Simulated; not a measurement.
This run works on a generated trial structure, not on a known crystal.

Input and command of a plane-wave DFT calculation:

```yaml
crystal:
  lattice:
    - [2.6388979911, 0.0, 0.0]
    - [0.0, 3.564864942, 0.0]
    - [0.0, 0.0, 5.2020340835]
  atoms:
    - { symbol: Ni, position: [0.0, 0.0, 0.0], spin: 0.82 }
    - { symbol: Ni, position: [0.5, 0.5, 0.2359530276], spin: 0.82 }
    - { symbol: Ni, position: [0.5, 0.5, 0.7640469724], spin: 0.82 }
    - { symbol: Pt, position: [0.0, 0.0, 0.5], spin: 0.38 }
basis:
  ecutwfc: 420
kpoints:
  mp_grid: { grid: [18, 14, 10] }
hamiltonian:
  xc: pbe
scf:
  occupations: { method: gaussian, width: 0.1 }
output:
  forces: true
  stress: true
  eigenvalues: true
  populations: true
  write_density: true
  write_potential: true
  elf: true
  volumetric_format: npy
magnetization:
  spin_polarized: true
relax:
  adjacent_minimum: "off"
  f_tol: 0.01
  max_steps: 80
  cell: { stress_tol: 0.05 }
```

```bash
dft run input.yaml --threads 4 --pin off --max-ram 8192MiB --backend cpu --events-out ev --progress --plain --runs-dir out
```

Processor: Intel(R) Xeon(R) Processor @ 2.50GHz (Skylake/Cascade Lake), 4 threads, on a host shared with other jobs.

Problem. Estimate time, memory and problem size.

Solution. About 11 min, peak memory 1.8 GiB. It solves 45 bands at 480 k points (after reduction by symmetry) with about 975 plane waves (on the last cell), in 53 SCF iterations over 5 ionic steps.
